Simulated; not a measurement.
## Zn3O: from a guess to a relaxed structure

The calculation used DFT PBE, scalar-relativistic, plane waves, PAW. Cutoff 420 eV, Gaussian smearing, Γ-centred meshes. Cell and atoms relax first on a coarse mesh, the cell is then made exact in the group found at 0.06 to 0.08 Å, and last on a converged mesh; the steps can't lower the symmetry of their start. No spin polarisation.

The guess for Zn3O was proposed by analogy with related compounds (R-3, No. 148). Its size is a guess.

```cif
data_structure
_symmetry_space_group_name_H-M 'P 1'
_symmetry_Int_Tables_number 1
_cell_length_a 5.5548
_cell_length_b 5.5548
_cell_length_c 5.5548
_cell_angle_alpha 52.803
_cell_angle_beta 52.803
_cell_angle_gamma 52.803
_cell_volume 100.74
loop_
_atom_site_label
_atom_site_type_symbol
_atom_site_fract_x
_atom_site_fract_y
_atom_site_fract_z
_atom_site_occupancy
Zn1 Zn 0.74100 0.07850 0.42200 1
Zn2 Zn 0.42200 0.74100 0.07850 1
Zn3 Zn 0.07850 0.42200 0.74100 1
Zn4 Zn 0.25900 0.92150 0.57800 1
Zn5 Zn 0.57800 0.25900 0.92150 1
Zn6 Zn 0.92150 0.57800 0.25900 1
O1 O 0.83330 0.83330 0.83330 1
O2 O 0.16670 0.16670 0.16670 1
```

The zero of energy is the elements' standard structures at the same level (O₂ as a molecule); no fitted shifts are applied.

Question: What does it relax into?

Answer: The symmetry stays R-3 (No. 148). The volume per atom grows by 5.1 %, from 12.6 to 13.2 Å³. The shortest distance goes from 2.04 Å (Zn–O) to 2.16 Å (Zn–O). Conventional cell: a = 5.124 Å, c = 13.967 Å. Zn is surrounded by 2 O at 2.16–2.22 Å and 5 Zn at 2.68–2.75 Å; around O lie 6 Zn at 2.16–2.22 Å.

```cif
data_structure
_symmetry_space_group_name_H-M 'P 1'
_symmetry_Int_Tables_number 1
_cell_length_a 5.5162
_cell_length_b 5.5162
_cell_length_c 5.5162
_cell_angle_alpha 55.350
_cell_angle_beta 55.350
_cell_angle_gamma 55.350
_cell_volume 105.86
loop_
_atom_site_label
_atom_site_type_symbol
_atom_site_fract_x
_atom_site_fract_y
_atom_site_fract_z
_atom_site_occupancy
Zn1 Zn 0.72238 0.10325 0.39835 1
Zn2 Zn 0.39835 0.72238 0.10325 1
Zn3 Zn 0.10325 0.39835 0.72238 1
Zn4 Zn 0.27762 0.89675 0.60165 1
Zn5 Zn 0.60165 0.27762 0.89675 1
Zn6 Zn 0.89675 0.60165 0.27762 1
O1 O 0.82609 0.82609 0.82609 1
O2 O 0.17391 0.17391 0.17391 1
```

Question: Give its energy and gap.

Answer:

| Quantity | Value |
| --- | --- |
| Formation energy | −0.45 eV/atom |
| Gap on the 6×6×6 mesh of the 8-atom cell | 0 eV (a metal) |

The last run used Gaussian smearing of 0.10 eV. A structure relaxed within its symmetry needn't be a true minimum. Another cell of the same search, in P3m1, lies 105 meV/atom lower, so this cell isn't the stable form at this level.

Wall-clock times, where recorded: PBE single point (2 runs, 8 atoms), 87 to 89 s each; PBE cell relaxation (3 runs, 4 to 8 atoms), 72 s to 3.5 min each. They ran on one thread of Intel Xeon at 2.5 GHz (Skylake/Cascade Lake). Launch command: `dft run input.yaml --threads 1 --pin off --max-ram 2560MiB --backend cpu --events-out ev --progress --plain --runs-dir out`. Each time covers all that its run computed. The hosts were shared, so the times are rough. The program was a development build.
